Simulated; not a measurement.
Calculated with an electronic-structure code: CaZn2Sb2, single run

Run with:

```bash
dft run input.yaml --threads 1 --pin off --max-ram 2560MiB --backend cpu --events-out ev --progress --plain --runs-dir out
```

Input:

```yaml
crystal:
  lattice:
    - [6.5377945, 3.75315585, 0.16787004]
    - [-2.09662656, 3.6100223, 0.02367624]
    - [0.12117451, 0.11590795, 7.35256278]
  atoms:
    - { symbol: Zn, position: [0.157759, 0.543108, 0.629154] }
    - { symbol: Zn, position: [0.651819, 0.997395, 0.636743] }
    - { symbol: Zn, position: [0.326043, 0.02513, 0.356506] }
    - { symbol: Zn, position: [0.829594, 0.489149, 0.372805] }
    - { symbol: Ca, position: [0.980999, 0.983686, 0.005461] }
    - { symbol: Ca, position: [0.506045, 0.493427, 0.023303] }
    - { symbol: Sb, position: [0.187001, 0.566237, 0.242348] }
    - { symbol: Sb, position: [0.665946, 0.937806, 0.255947] }
    - { symbol: Sb, position: [0.341378, 0.971073, 0.771984] }
    - { symbol: Sb, position: [0.830611, 0.47187, 0.75202] }
kpoints:
  mp_grid: { grid: [3, 4, 3], shift: [0.0, 0.0, 0.0] }
magnetization:
  spin_polarized: false
scf:
  occupations: { method: fermi_dirac }
  initial_density: { chi_scale: 0.0 }
hamiltonian:
  pseudopotentials: { kind: paw }
  xc: r2scan
basis:
  ecutwfc: 500
output:
  forces: true
  stress: true
  eigenvalues: true
```

Origin of the cell: a known structure type with other elements, at an estimated volume, so it need not be a known compound.

The smearing width isn't typed, so it takes its default of 0.1 eV.

Output (shortened):

```
SCF iter   1: F=—  HF=-42946.880166 eV  Δρ=3.28e-2  dr2=7.56e0  dr2_τ=6.45e-2  defer=1
SCF iter   2: F=—  HF=-42946.315353 eV  Δρ=2.04e-2  dr2=1.28e0  dr2_τ=1.93e-2  defer=24
SCF iter   3: F=—  HF=-42946.295797 eV  Δρ=1.12e-2  dr2=3.60e-1  dr2_τ=4.19e-3  defer=30
SCF iter   4: F=—  HF=-42946.209455 eV  Δρ=4.59e-3  dr2=4.81e-2  dr2_τ=7.90e-4  defer=30
SCF iter   5: F=—  HF=-42946.220147 eV  Δρ=1.18e-3  dr2=5.14e-3  dr2_τ=7.86e-5  defer=30
SCF iter   6: F=—  HF=-42946.220732 eV  Δρ=4.76e-4  dr2=4.90e-4  dr2_τ=4.15e-6  defer=12
SCF iter   7: F=—  HF=-42946.220794 eV  Δρ=3.93e-4  dr2=2.55e-4  dr2_τ=2.14e-6  defer=12
SCF iter   8: F=—  HF=-42946.220716 eV  Δρ=1.40e-4  dr2=4.22e-5  dr2_τ=2.93e-7  defer=12
SCF iter   9: F=—  HF=-42946.220788 eV  Δρ=4.20e-5  dr2=4.32e-6  dr2_τ=4.95e-8  defer=12
SCF iter  10: F=—  HF=-42946.220787 eV  Δρ=1.29e-5  dr2=4.01e-7  dr2_τ=7.30e-9  defer=12
SCF iter  11: F=—  HF=-42946.220787 eV  Δρ=1.05e-5  dr2=1.57e-7  dr2_τ=1.81e-9
SCF iter  12: F=-42946.220787 eV  HF=-42946.220787 eV  Δρ=2.60e-6  dr2=1.45e-8  dr2_τ=2.56e-10
SCF 1 converged in 12 iterations: F = -42946.220787 eV  dr2 = 1.45e-8
SCF converged after 12 iterations
Free energy (F): -42946.220787 eV
Harris-Foulkes:  -42946.220787 eV  (|F-HF|=5.53e-10)
Internal energy: -42946.210645 eV  (E = F + TS)
E sigma→0 (E₀):  -42946.215716 eV
Entropy (-TS):   -0.010142 eV (-1.014 meV/atom)
Fermi energy:    10.410350 eV
--- Per-component energies (eV) ---
  E_band       = -822.074510
  E_kinetic    = 1921.984251
  E_local      = -15034.832545  (includes V_loc(G=0)·N_el)
  E_nonlocal   = 4049.284818
  E_hartree    = 6497.865890
  E_xc         = -1286.246405
  E_vxc        = -1023.650821  (∫ρ·V_xc dr)
  E_paw        = -27536.135535  (= ΣΔE_a)
  E_vpaw       = -3793.606180  (= ΣTr[D̂ρ^β])
  E_aug_tail   = -0.000218  (compensation charges beyond the density's cutoff)
  E_vtau       = 63.006075  (kinetic-family band-sum trace: ∫τ·v_τ [+ j·A + Jᵃ·Aᵃ] dr)
  E_ewald      = -11558.983244
  E_core_change = 0.852342  (= ΣΔE_core)
  E_smearing   = -0.010142  (= −TS)
  Σ components = -42946.220787   (vs F -42946.220787, Δ=0.00e0)
--- Forces (eV/Å), atoms counted from 1 ---
  atom   1  Zn     0.612385    -0.649341    -0.176742
  atom   2  Zn     0.605842    -0.165937    -0.315889
  atom   3  Zn    -0.066655     1.854465     1.272404
  atom   4  Zn     1.470165    -0.691486     0.504351
  atom   5  Ca     0.312790     0.609956    -0.446390
  atom   6  Ca     0.684807    -0.667060    -1.138232
  atom   7  Sb    -0.651784    -3.248536     0.678640
  atom   8  Sb    -1.421404     1.836193     0.790396
  atom   9  Sb    -1.318286     0.523268    -0.610171
  atom  10  Sb    -0.227860     0.598477    -0.558368
  max |Σ_I F_I| component: 1.62e-6 eV/Å
--- Stress (GPa, compression-positive) ---
        8.326711      -0.994374      -0.607879
       -0.994374      11.367395       0.411462
       -0.607879       0.411462       3.903663
  P = ⅓ Tr σ = 7.8659 GPa (78.659 kbar)
```

Caveats: no spin-orbit coupling, though heavy elements are present.

Time: 54 s on 1 thread of AMD EPYC 9R14 (Zen 4), on a shared host, peak memory 0.99 GiB, from the program's own first density.
